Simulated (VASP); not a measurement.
**EuS: single point with PBE**

Crystal: EuS.

```
Eu S
1.0
     3.57597    0.00000    0.00000
     0.00000    3.57597    0.00000
     0.00000    0.00000    3.57597
Eu S
1 1
Direct
  0.50000 0.50000 0.50000
  0.00000 0.00000 0.00000
```

The cell was built by a generator and needn't be a form met in nature.

```json
{
  "Program": "VASP 6.6.1",
  "Task": "single point",
  "Functional": "PBE",
  "Potentials or basis": "VASP PAW PBE potentials, release 64 (Eu, S)",
  "Cutoff": "520 eV",
  "k mesh": "8 × 8 × 8",
  "Occupations": "fermi-dirac, width 0.05 eV",
  "Spin": "collinear spin, ferromagnetic start",
  "Starting moments": "[7.0, 0.0] μB",
  "Further INCAR settings": "ALGO = Normal; EDIFF = 1e-07; NBANDS = 22"
}
```

The pressure is -0.3 GPa, the band gap on the k mesh is none (metal or under the smearing width) and the net moment is 7.00 μB per cell. The site moments are Eu +6.63; S -0.07 μB and the valence electrons inside the program's atomic spheres are Eu 14.78; S 3.74.

Levels at points of the mesh, in eV from the Fermi level:
Spin up:
```
           k point  band 11  band 12  band 13  band 14  band 15  band 16  band 17  band 18  band 19  band 20
(0.00, 0.00, 0.00)    -0.43    -0.43    -0.43    -0.28    -0.04    -0.04    -0.04     1.48     4.50     4.50
(0.50, 0.00, 0.00)    -0.42    -0.42    -0.33    -0.26    -0.26     0.26     4.42     5.13     5.20     5.43
(0.50, 0.50, 0.00)    -0.45    -0.31    -0.31    -0.29    -0.25     0.17     1.79     2.28     2.28     6.63
(0.50, 0.50, 0.50)    -0.42    -0.31    -0.31    -0.31    -0.26     4.79     4.79     4.79     6.08     6.08
```
Spin down:
| k point | band 6 | band 7 | band 8 | band 9 | band 10 | band 11 |
| --- | --- | --- | --- | --- | --- | --- |
| (0.00, 0.00, 0.00) | -2.02 | -2.02 | -2.02 | 0.10 | 0.10 | 2.31 |
| (0.50, 0.00, 0.00) | -5.60 | -2.51 | -2.51 | 1.47 | 3.32 | 4.09 |
| (0.50, 0.50, 0.00) | -3.86 | -3.86 | -1.71 | 0.42 | 2.48 | 3.12 |
| (0.50, 0.50, 0.50) | -5.01 | -5.01 | -5.01 | 4.20 | 4.20 | 4.20 |

Run time: 42 s on 1 thread of Intel(R) Xeon(R) 6975P-C (Granite Rapids) (shared host), peak memory 0.21 GiB.

Caveat: spin-orbit coupling is left out, which moves the levels of the heavy elements; a cell with one magnetic atom can't hold antiferromagnetic order, which such compounds often take; without U or exact exchange the f levels are misplaced, which can close gaps and shift moments and volumes. With open d or f shells a metallic result of PBE can be an artefact of self-interaction; +U or a hybrid may open a gap.
